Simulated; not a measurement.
An input:

```yaml
crystal:
  lattice:
    - [2.546941654, 0.0, 0.0]
    - [0.0, 2.546941654, 0.0]
    - [0.0, 0.0, 2.546941654]
  atoms:
    - { symbol: Rh, position: [0.0, 0.0, 0.0] }
hamiltonian:
  xc: r2scan
  pseudopotentials:
    kind: paw
    paw:
      Rh: "pseudopotentials/Rh.paw"
basis:
  ecutwfc: 500
  fft_grid_basis: typed
kpoints:
  mp_grid: { grid: [14, 14, 14], shift: [0, 0, 0] }
magnetization:
  spin_polarized: false
scf:
  occupations: { method: fermi_dirac, width: 0.1 }
  lower_state_search: "off"
output:
  stress: true
```

and its output:

```
Engine: dft, x86_64-unknown-linux-gnu
Pseudopotentials: kind: paw
Pseudopotential: Rh, paw, valence charge 17, recommended cutoff 500 eV (meta_gga) 
Functional definition: r2SCAN
  parameter k0 = 0.174
  parameter k1 = 0.065
  parameter a1 = 4.9479
  exchange = r2scan_x(k0 = k0, k1 = k1, a1 = a1)
  correlation = r2scan_c
Crystal: 1 atoms, lattice volume = 16.522 Å³
Basis set: ecut = 500 eV, 437 PW (Γ), exchange–correlation on 80×80×80 points (64 copies of the dense FFT grid, shifted against one another)
Bands: 13, of which v1, the nominal top of the filled ones, is band 9 counted from 1 (8 counted from 0)
Symmetry: 48 space group operations
Space group: Pm-3m (ITA 221), of the structure as read, at distance tolerance 2.5e-5 Å
k-points: 120 of 2744
Non-local potential: Rh, projectors of the file, l = 0: 3, l = 1: 2, l = 2: 2, l = 3: 1
PAW form: soft (Blöchl's): semilocal exchange-correlation on the pseudo side does not see the compensation charge
PAW frozen core: Rh, regenerated for the run's functional (the file was generated under x = pbe(κ = 0.804, μ = 0.2195149727645171), c = pbe(β = 0.06672455060314922))
PAW one-centre angular grid: Rh, 590 points (default); XC on 160 Gauss nodes
Initial density: superposition of atomic densities (neutral atoms: chi_scale 0, normalization atom), corrected by the library's trained network
Initial wavefunctions: pseudopotential atomic-orbital guess
Functional: x = r2scan, c = r2scan; τ floored in thin density (d = 2e-4 eV/Å³)
SCF iter   1: F=-6414.489409 eV  HF=-6414.483124 eV  |F-HF|=6.28e-3  |Δ(HF+E_count)|=         —  Δρ=1.33e-2  dr2=1.92e-2  dr2_τ=4.65e-3  ethr=1.77e-3  ⟨swp⟩=5.2  Hψ=9114  notcnv=0
SCF iter   2: F=-6414.492646 eV  HF=-6414.493964 eV  |F-HF|=1.32e-3  |Δ(HF+E_count)|=   1.08e-2  Δρ=8.42e-3  dr2=8.23e-3  dr2_τ=6.23e-4  ethr=1.13e-4  ⟨swp⟩=2.0  Hψ=3304  notcnv=0
SCF iter   3: F=-6414.494148 eV  HF=-6414.494173 eV  |F-HF|=2.55e-5  |Δ(HF+E_count)|=   2.09e-4  Δρ=1.03e-3  dr2=1.15e-4  dr2_τ=4.05e-5  ethr=4.84e-5  ⟨swp⟩=2.1  Hψ=3006  notcnv=0
SCF iter   4: F=-6414.494181 eV  HF=-6414.494185 eV  |F-HF|=3.47e-6  |Δ(HF+E_count)|=   1.14e-5  Δρ=2.35e-4  dr2=9.89e-6  dr2_τ=1.16e-6  ethr=6.76e-7  ⟨swp⟩=2.0  Hψ=2582  notcnv=0
SCF iter   5: F=-6414.494186 eV  HF=-6414.494186 eV  |F-HF|=1.37e-7  |Δ(HF+E_count)|=   1.76e-6  Δρ=9.44e-5  dr2=7.86e-7  dr2_τ=1.66e-7  ethr=5.82e-8  ⟨swp⟩=2.4  Hψ=2417  notcnv=0
SCF iter   6: F=-6414.494187 eV  HF=-6414.494187 eV  |F-HF|=2.98e-8  |Δ(HF+E_count)|=   1.83e-7  Δρ=2.33e-5  dr2=3.51e-8  dr2_τ=7.66e-9  ethr=5.88e-10  ⟨swp⟩=4.2  Hψ=5126  notcnv=0
SCF 1 converged in 6 iterations: F = -6414.494187 eV  dr2 = 3.51e-8
SCF converged after 6 iterations
Free energy (F): -6414.494187 eV
Harris-Foulkes:  -6414.494187 eV  (|F-HF|=2.98e-8)
Internal energy: -6414.440659 eV  (E = F + TS)
E sigma→0 (E₀):  -6414.467423 eV
Entropy (-TS):   -0.053528 eV (-53.528 meV/atom)
Fermi energy:    17.587989 eV
--- Per-component energies (eV) ---
  E_band       = -171.976884
  E_kinetic    = 572.773472
  E_local      = -1877.269597  (includes V_loc(G=0)·N_el)
  E_nonlocal   = 358.450194
  E_hartree    = 670.883453
  E_xc         = -215.440718
  E_vxc        = -312.016146  (∫ρ·V_xc dr)
  E_paw        = -3605.510308  (= ΣΔE_a)
  E_vpaw       = -276.823940  (= ΣTr[D̂ρ^β])
  E_aug_tail   = 0.000594  (compensation charges beyond the density's cutoff)
  E_vtau       = 21.135391  (kinetic-family band-sum trace: ∫τ·v_τ [+ j·A + Jᵃ·Aᵃ] dr)
  E_ewald      = -2317.957789
  E_core_change = -0.369959  (= ΣΔE_core)
  E_smearing   = -0.053528  (= −TS)
  E_closure    = -0.000000  (closes the sum)
  Σ components = -6414.494187   (vs F -6414.494187, Δ=0.00e0)
--- Stress (GPa, compression-positive) ---
       -7.281476      -0.000000       0.000000
        0.000000      -7.281476       0.000000
        0.000000       0.000000      -7.281476
  P = ⅓ Tr σ = -7.2815 GPa (-72.815 kbar)
```

Launched by

```sh
dft run input.yaml --threads 1 --pin off --max-ram 3584MiB --backend cpu --events-out ev --progress --plain --runs-dir out
```

On 1 thread of Intel(R) Xeon(R) Platinum 8259CL CPU @ 2.50GHz (Skylake/Cascade Lake) (shared host) this took about 5.4 s of wall time and 5.4 s of CPU time.
